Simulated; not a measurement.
Theory: DFT PBE, scalar-relativistic, plane waves, PAW. The final run on the 10-atom cell used 420 eV, a Γ-centred 10×10×10 mesh, 0.10 eV smearing and no spin polarisation.

Energies over the elements count from the elements' standard structures at the same level (O₂ as a molecule), with no fitted energy shifts.

Question: Suggest a trial structure for a tetragonal metal with formula LiBiO₃, with a formation energy near −0.73 eV/atom and a density near 7.91 g/cm³, in a cell of 10 atoms. Its symmetry should be I4/mcm (No. 140).

Answer: LiBiO₃, space group I4/mcm (No. 140). Around Li lie 2 O at 1.81 Å and 4 O at 2.06 Å; Bi has 4 O at 2.23 Å and 4 O at 2.76 Å; around O on a site of symmetry m2m lie 2 Li at 2.06 Å and 2 Bi at 2.23 Å; O on a site of symmetry 422 has 2 Li at 1.81 Å.

```yaml
crystal:
  lattice:
    - [-2.76361, 2.76361, 3.62625]
    - [2.76361, -2.76361, 3.62625]
    - [2.76361, 2.76361, -3.62625]
  atoms:
    - { symbol: Li, position: [0.50000, 0.50000, 0.00000] }
    - { symbol: Li, position: [0.00000, 0.00000, 0.00000] }
    - { symbol: Bi, position: [0.75000, 0.25000, 0.50000] }
    - { symbol: Bi, position: [0.25000, 0.75000, 0.50000] }
    - { symbol: O, position: [0.33327, 0.83327, 0.16654] }
    - { symbol: O, position: [0.83327, 0.66673, 0.50000] }
    - { symbol: O, position: [0.75000, 0.75000, 0.00000] }
    - { symbol: O, position: [0.66673, 0.16673, 0.83346] }
    - { symbol: O, position: [0.16673, 0.33327, 0.50000] }
    - { symbol: O, position: [0.25000, 0.25000, 0.00000] }
```

The volume per atom is 11.08 Å³, the density is 7.91 g/cm³ and the energy over the elements is −0.73 eV/atom. The gap on the 10×10×10 mesh of the 10-atom cell is 0 eV (a metal).

The structure comes from a generated guess, relaxed at this level; another structure or a mixture of phases may lie lower. Other answers may fit too; this one was computed.

These runs have no spin–orbit coupling, which can matter for Bi. Symmetry constrained the relaxation, so the result can be a saddle point.

Wall-clock times with 10 atoms in the input, where recorded: PBE single point, 9.1 s; PBE cell relaxation (2 runs), 99 s to 5.5 min each. They ran on one thread of Arm Neoverse N1. Launch command: `dft run input.yaml --threads 1 --pin off --max-ram 2560MiB --backend cpu --events-out ev --progress --plain --runs-dir out`. Each time covers all that its run computed. The hosts were shared with other jobs. The program was a development build.
